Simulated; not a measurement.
## Calculated contact hyperfine fields for Sc₂Cu₂Ge₄O₁₃

Cell: a computed structure from the Materials Project (it need not be an observed phase), its atoms then relaxed with PBE in this cell.

```
CELL_PARAMETERS angstrom
4.98142 0.00000 0.00000
0.00000 8.87220 0.00000
-1.31404 0.00000 12.36997
ATOMIC_POSITIONS crystal
Sc 0.95403 0.06212 0.62691
Sc 0.04597 0.56212 0.37309
Sc 0.04597 0.93788 0.37309
Sc 0.95403 0.43788 0.62691
Cu 0.95291 0.99785 0.87687
Cu 0.04709 0.49785 0.12313
Cu 0.04709 0.00215 0.12313
Cu 0.95291 0.50215 0.87687
Ge 0.60214 0.75000 0.51503
Ge 0.39786 0.25000 0.48497
Ge 0.38881 0.75000 0.99295
Ge 0.61119 0.25000 0.00705
Ge 0.32293 0.75000 0.75112
Ge 0.67707 0.25000 0.24888
Ge 0.49017 0.75000 0.23338
Ge 0.50983 0.25000 0.76662
O 0.80422 0.41708 0.00431
O 0.19578 0.91708 0.99569
O 0.19578 0.58292 0.99569
O 0.80422 0.08292 0.00431
O 0.28962 0.75000 0.43294
O 0.71038 0.25000 0.56706
O 0.87720 0.41569 0.25275
O 0.12280 0.91569 0.74725
O 0.12280 0.58431 0.74725
O 0.87720 0.08431 0.25275
O 0.20652 0.41717 0.49454
O 0.79348 0.91717 0.50546
O 0.79348 0.58283 0.50546
O 0.20652 0.08283 0.49454
O 0.55173 0.75000 0.87271
O 0.44827 0.25000 0.12729
O 0.21125 0.25000 0.67604
O 0.78875 0.75000 0.32396
O 0.45223 0.25000 0.34664
O 0.54777 0.75000 0.65336
O 0.36623 0.25000 0.89320
O 0.63377 0.75000 0.10680
O 0.71479 0.08723 0.75805
O 0.28521 0.58723 0.24195
O 0.28521 0.91277 0.24195
O 0.71479 0.41277 0.75805
```

Atom numbers follow the list; atoms alike are taken as one site, whose name carries the number of the first.

All values are calculated (DFT, PBE+U (U = 5.0 eV on Cu d), plane waves and PAW, scalar-relativistic, collinear spin, 420 eV cutoff, Γ-centred 5×3×2 k-points, Fermi–Dirac smearing 0.02 eV), not measured. Start moments as typed (μB): 0 0 0 0 -1 1 1 -1 0 0 0 0 0 0 0 0 0 0 0 0 0 0 0 0 0 0 0 0 0 0 0 0 0 0 0 0 0 0 0 0 0 0 by atom.

B_c = (2μ₀/3)μB(ρ↑ − ρ↓), with the spin density averaged over the Thomson radius around the nucleus, 7.77 T per e/Å³, positive along the up direction of the run. The valence column is what the valence and semicore waves of the PAW files give as listed; the rest comes from solving these waves and the inner shells again in each spin's potential.

Task: What moments and contact fields does each site carry?

Result: The cell's net moment is 0.00 μB. One atom of each set is listed; on Sc, Cu, Ge11, Ge13, Ge15, O17, O23, O31, O33, O35, O37 and O39 some atoms of the set carry the same values with the opposite sign.

| site | atom | m (μB) | B_c (T) | valence column (T) | rest (T) |
| --- | --- | --- | --- | --- | --- |
| Sc | 1 | 0.00 | 0.1 | 0.1 | 0.0 |
| Cu | 5 | -0.66 | 10.6 | -6.4 | 17.0 |
| Ge9 | 9 | 0.00 | 0.0 | 0.0 | 0.0 |
| Ge11 | 11 | 0.00 | 0.3 | 0.3 | 0.0 |
| Ge13 | 13 | 0.00 | -1.6 | -1.6 | 0.0 |
| Ge15 | 15 | 0.00 | 2.3 | 2.3 | 0.0 |
| O17 | 17 | -0.01 | -0.6 | -0.7 | 0.1 |
| O21 | 21 | 0.00 | 0.0 | 0.1 | -0.1 |
| O23 | 23 | 0.05 | 3.9 | 4.5 | -0.6 |
| O27 | 27 | 0.00 | 0.0 | 0.0 | 0.0 |
| O31 | 31 | 0.01 | 0.4 | 0.6 | -0.2 |
| O33 | 33 | -0.01 | -0.2 | -0.3 | 0.1 |
| O35 | 35 | 0.01 | 0.2 | 0.3 | -0.1 |
| O37 | 37 | 0.01 | 0.3 | 0.5 | -0.2 |
| O39 | 39 | -0.06 | -3.7 | -4.3 | 0.6 |

The magnetic order is the one that the run reached from its start moments, not necessarily the measured one. Semilocal functionals underestimate core polarisation, so for a given moment the contact field on a magnetic ion comes out too small, by up to a factor of two. Orbital and dipolar fields are left out; they are small for half-filled shells and for d³ or d⁸ ions in regular octahedra, but can rival the contact field on other open-shell ions. The positions come from a relaxation that may have had another order of the moments. Fields under about 2 T can be off by more than a tenth. The zeros on Ge9, O21 and O27 can come from up and down neighbours that cancel in this order.

Run time: the run behind this (42 atoms in its input) took 2.6 min of wall time on 4 threads of Intel Xeon 6975P-C (Granite Rapids), with a peak memory of 4.5 GiB. Launch command: `dft run input.yaml --threads 4 --pin off --max-ram 8192MiB --backend cpu --events-out ev --progress --plain --runs-dir out`. The host was shared, so the time is rough. The program was a development build.
